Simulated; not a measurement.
## C started on an O site in bixbyite In2O3, 80 atoms, charge −2 (first site at 0.610, 0.345, 0.382 in fractions of the cell)

All numbers come from an electronic-structure code (PAW, plane waves, no spin–orbit coupling) at the single k point (¼, ¼, ¼) without its symmetry partners. The atoms were relaxed with PBEsol in a fixed cell; other functionals are single points on those atoms unless said otherwise. The valence top and gap of the host come from its small cell on a dense mesh, with the band extrema sought between the mesh points, lined up by the mean potential, PBEsol gap 1.04 eV, HSE06 gap 2.59 eV. The charge correction uses an assumed dielectric constant of 9.

Cell: a = 10.161 Å, b = 10.161 Å, c = 10.161 Å, α = 90.00°, β = 90.00°, γ = 90.00°.

Nearest atoms after relaxation, from the placed atom (for vacancies from the middle of the vacant sites): In at 2.10 Å, In at 2.14 Å, In at 2.14 Å, In at 2.18 Å, O at 2.95 Å, O at 2.96 Å, O at 2.98 Å, O at 2.98 Å.

Chemical potentials μ are those of reference phases of the elements at zero temperature by the same functional (the usual solids, diamond for C, grey Sn, and the molecules H2, N2, O2, F2, Cl2, Br2 and S8).

```
functional  E(defect) − E(host) − Σ nμ + q·E_VBM (eV)  monopole (eV)  alignment (eV)  formation energy at E_F = VBM (eV)  moment (μB)              wall time, shared host
    PBEsol                                      10.83           0.89           -0.02                               11.70  0 (no spin)  4.4 s on NVIDIA GB200 (relaxation)
     HSE06                                      13.02           0.89            0.04                               13.95  0 (no spin)                25 s on NVIDIA GB200
```

Q: How does the monopole term follow by hand for this cubic cell?

A: q²·α·e²/(4πε₀)/(2εL) with the Madelung constant α = 2.837 and e²/4πε₀ = 14.40 eV·Å: 4 × 2.837 × 14.40 / (2 × 9 × 10.161) = 0.89 eV.

HSE06 one-electron levels near the gap (the ten most localised at most), from the host's valence top, not corrected for the charge's images:

| level (eV) | spin | filling | atoms sharing it | element of the atom with most weight |
| --- | --- | --- | --- | --- |
| -0.14 | both | 2.00 | 37.1 | spread |
| -0.10 | both | 2.00 | 35.7 | spread |
| -0.08 | both | 2.00 | 32.7 | spread |
| -0.06 | both | 2.00 | 32.3 | spread |
| -0.03 | both | 2.00 | 28.3 | spread |
| 0.02 | both | 2.00 | 36.4 | spread |
| 0.05 | both | 2.00 | 23.1 | O |
| 1.69 | both | 2.00 | 5.2 | C |
| 1.79 | both | 2.00 | 4.3 | C |
| 2.15 | both | 2.00 | 4.3 | C |

The charge may sit partly in a band of the host, at the cell's one k point and not at the band edge; then the formation energy is too high and the charge correction doesn't apply as it stands.

All elements are taken at their own reference at once; growth conditions shift these energies, within the limits that competing phases set.

One k point and a cell of this size can leave errors of several tenths of an eV in such numbers.

The three filled carbon-centred levels at 1.69, 1.79 and 2.15 eV lie in the upper part of the HSE06 gap, well above the oxygen-dominated valence states. Carbon is less electronegative than oxygen, so its 2p electrons are bound less tightly. Together the levels hold the six electrons of a filled p shell, which suggests a carbide-like C⁴⁻ on the oxide site, though with considerable covalent mixing with indium, as the In–C distances of 2.10 to 2.18 Å also indicate. The splitting of the levels probably reflects the unequal indium surroundings, which lift the degeneracy of the p shell.

The formation energies refer to a Fermi level at the valence top, the least favourable position in the gap for a doubly negative defect; n-type conditions would lower them. The higher HSE06 value may partly reflect a deeper valence edge. Without the other charge states, the filled levels can't be read as charge-transition levels, nor do they show whether carbon here acts as a donor or an acceptor.
